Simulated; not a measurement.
**Computed against measured: atomisation enthalpy at 298 K**

8 molecules of light elements (H to F); the atomisation enthalpy at 298 K in kJ/mol, computed less measured. Shapes, held fixed at every level: PBE0-D4/def2-TZVP. Flexible molecules stand in one conformer, not always the lowest. Thermal terms are harmonic and unscaled (PBE0-D4/def2-TZVP); the spin-orbit lowering of the free atoms is taken from their spectra. Programs: an electronic-structure code. Measured values: Active Thermochemical Tables, CRC Handbook of Chemistry and Physics.

Levels: A = r2SCAN-D4/def2-TZVPP; B = PBE0-D4/def2-TZVPP; C = wB97M-V/def2-TZVPP; D = MP2/def2-SVP.

```json
{"molecule": "CO2 (carbon dioxide)", "from tabulated heats": "1609", "A": "+21", "B": "+9", "C": "+3", "D": "+18"}
{"molecule": "C2N2 (bisisocyanide)", "from tabulated heats": "1766", "A": "-7", "B": "+37", "C": "+26", "D": "-43"}
{"molecule": "N2H3 (hydrazinyl radical)", "from tabulated heats": "1374", "A": "+2", "B": "+19", "C": "+23", "D": "-154"}
{"molecule": "HNO3 (peroxynitrous acid)", "from tabulated heats": "1451", "A": "+33", "B": "+3", "C": "+10", "D": "-118"}
{"molecule": "C3H8O (methoxyethane)", "from tabulated heats": "4360", "A": "+2", "B": "+10", "C": "+7", "D": "-174"}
{"molecule": "C5H8O (cyclopentanone)", "from tabulated heats": "5770", "A": "+22", "B": "+62", "C": "+16", "D": "-147"}
{"molecule": "C4H10O (1-butanol)", "from tabulated heats": "5572", "A": "-2", "B": "+17", "C": "+5", "D": "-213"}
{"molecule": "C5H8O2 (delta-valerolactone)", "from tabulated heats": "6206", "A": "+30", "B": "+62", "C": "+18", "D": "-156"}
```

Which level does best on this set, which worst, and which err to one side?


```tsv
level	kind	mean error	mean absolute error	worst case
r2SCAN-D4/def2-TZVPP	meta-GGA	+12.6	14.9	HNO3
PBE0-D4/def2-TZVPP	global hybrid	+27.4	27.4	C5H8O
wB97M-V/def2-TZVPP	range-separated hybrid	+13.5	13.5	C2N2
MP2/def2-SVP	perturbation theory	-123.4	127.9	C4H10O
```

On this set wB97M-V/def2-TZVPP has the smallest mean absolute error and MP2/def2-SVP the largest. r2SCAN-D4/def2-TZVPP is too high in 6 of 8; PBE0-D4/def2-TZVPP is too high in 8 of 8; wB97M-V/def2-TZVPP is too high in 8 of 8; MP2/def2-SVP is too low in 7 of 8. Heats of the atoms come from ATcT where it has them. The levels differ in basis as well as in method. The smallest two are near a tie. Correlated wave functions converge slowly with the basis. Open shells run unrestricted. The set is small.

Run times: 40 timed runs behind this (inputs of 3 to 15 atoms) took 0.35 s to 5.2 min of wall time each (median 4 s), on 2 to 4 threads of various AMD EPYC, Arm Neoverse and Intel Xeon processors (where recorded), plus one NVIDIA H100 GPU for 5 of the runs. Of these: PBE0-D4/def2-TZVPP single point (8 runs), 0.45 to 4.3 s each on 2 to 4 threads, plus one NVIDIA H100 GPU for one of the runs; PBE0-D4/def2-TZVP vibrational analysis (8 runs), 6.5 s to 5.2 min each on 2 to 4 threads, plus one NVIDIA H100 GPU for one of the runs. This isn't a like-for-like benchmark. Some hosts and some GPUs were shared, and the program was a development build.
